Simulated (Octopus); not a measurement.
A run of Octopus 16.4:

The input inp:

```
CalculationMode = gs
UnitsOutput = eV_Angstrom
PeriodicDimensions = 3
ExperimentalFeatures = yes
PseudopotentialSet = pseudodojo_pbe
%LatticeParameters
 1*angstrom | 1*angstrom | 1*angstrom
%
%LatticeVectors
 3.06811 | 0 | 0
 0 | 3.06811 | 0
 0 | 0 | 3.06811
%
%ReducedCoordinates
 "V" | 0 | 0 | 0
 "As" | 0.5 | 0.5 | 0.5
%
%Spacing
 0.11800423*angstrom | 0.11800423*angstrom | 0.11800423*angstrom
%
DerivativesOrder = 8
%KPointsGrid
 9 | 9 | 9
%
KPointsUseSymmetries = yes
XCFunctional = gga_x_pbe + gga_c_pbe
SpinComponents = polarized
KPointsUseTimeReversal = no
GuessMagnetDensity = user_defined
%AtomsMagnetDirection
 2.0
 0.0
%
SmearingFunction = fermi_dirac
Smearing = 0.05*eV
ExtraStates = 10
Eigensolver = chebyshev_filter
ConvRelDens = 3e-7
MaximumIter = 120
```

Potentials or basis: pseudodojo_pbe (PseudoDojo 0.5, PBE).

Launch:

```sh
$ OMP_NUM_THREADS=1 octopus > out.log
```

Hardware: 1 thread of Arm Neoverse V1, on a shared host.

Task: Estimate the wall time of this run.

Result: Wall time 13 min on 1 thread of Arm Neoverse V1, on a shared host, peak memory 1.5 GiB. Counts: scf iterations 34, k points 35, grid 17576, bands 24.
